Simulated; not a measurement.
Theory: DFT PBE, scalar-relativistic, plane waves, PAW. All cells share a 420 eV cutoff and Γ-centred k meshes spaced at most about 0.3 Å⁻¹ (2π included). No spin polarisation in the final relaxations.

These are static total energies at zero pressure. All come from trial cells, and lower structures may exist.

Problem. Order these relaxed structures of LaBr3 by energy, lowest first, with the energy over the lowest of them.
A.

```cif
data_structure
_symmetry_space_group_name_H-M 'Pm-3m'
_symmetry_Int_Tables_number 221
_cell_length_a 4.7971
_cell_length_b 4.7971
_cell_length_c 4.7971
_cell_angle_alpha 90.000
_cell_angle_beta 90.000
_cell_angle_gamma 90.000
_cell_volume 110.39
loop_
_atom_site_label
_atom_site_type_symbol
_atom_site_symmetry_multiplicity
_atom_site_Wyckoff_symbol
_atom_site_fract_x
_atom_site_fract_y
_atom_site_fract_z
_atom_site_occupancy
La1 La 1 a 0.00000 0.00000 0.00000 1
Br1 Br 3 c 0.00000 0.50000 0.50000 1
```

B.

```cif
data_structure
_symmetry_space_group_name_H-M 'I4/mmm'
_symmetry_Int_Tables_number 139
_cell_length_a 4.5818
_cell_length_b 4.5818
_cell_length_c 17.3225
_cell_angle_alpha 90.000
_cell_angle_beta 90.000
_cell_angle_gamma 90.000
_cell_volume 363.64
loop_
_atom_site_label
_atom_site_type_symbol
_atom_site_symmetry_multiplicity
_atom_site_Wyckoff_symbol
_atom_site_fract_x
_atom_site_fract_y
_atom_site_fract_z
_atom_site_occupancy
La1 La 2 a 0.00000 0.00000 0.00000 1
Br1 Br 2 b 0.50000 0.50000 0.00000 1
Br2 Br 4 e 0.50000 0.50000 0.34308 1
```

Solution. B (0 meV/atom), A (168 meV/atom). Forms: B I4/mmm; A Pm-3m. Counting Br atoms around La (those within 1.25 times the shortest such distance or 1.15 times the sum of covalent radii; a plus sign parts nearer from farther groups): B has La 2+4; A has La 12.

No dispersion correction is applied, so the spacing and binding between layers, chains or molecules are poorly described (I4/mmm), and this can change margins and order among such cells. Cells relaxed within their symmetry can be saddle points. The part of the Crystallography Open Database at hand lists LaBr3 in space group No. 176, which no cell shown has. Some candidate types were left out of the draw beforehand, so a known form may be missing.

Of two of the runs behind this (PBE cell relaxation; inputs of 4 atoms), the shorter took 12 s of wall time and the longer 70 s, on one thread of Arm Neoverse V2. Launch command: `dft run input.yaml --threads 1 --pin off --max-ram 2560MiB --backend cpu --events-out ev --progress --plain --runs-dir out`. The hosts were shared with other jobs. The program was a development build.
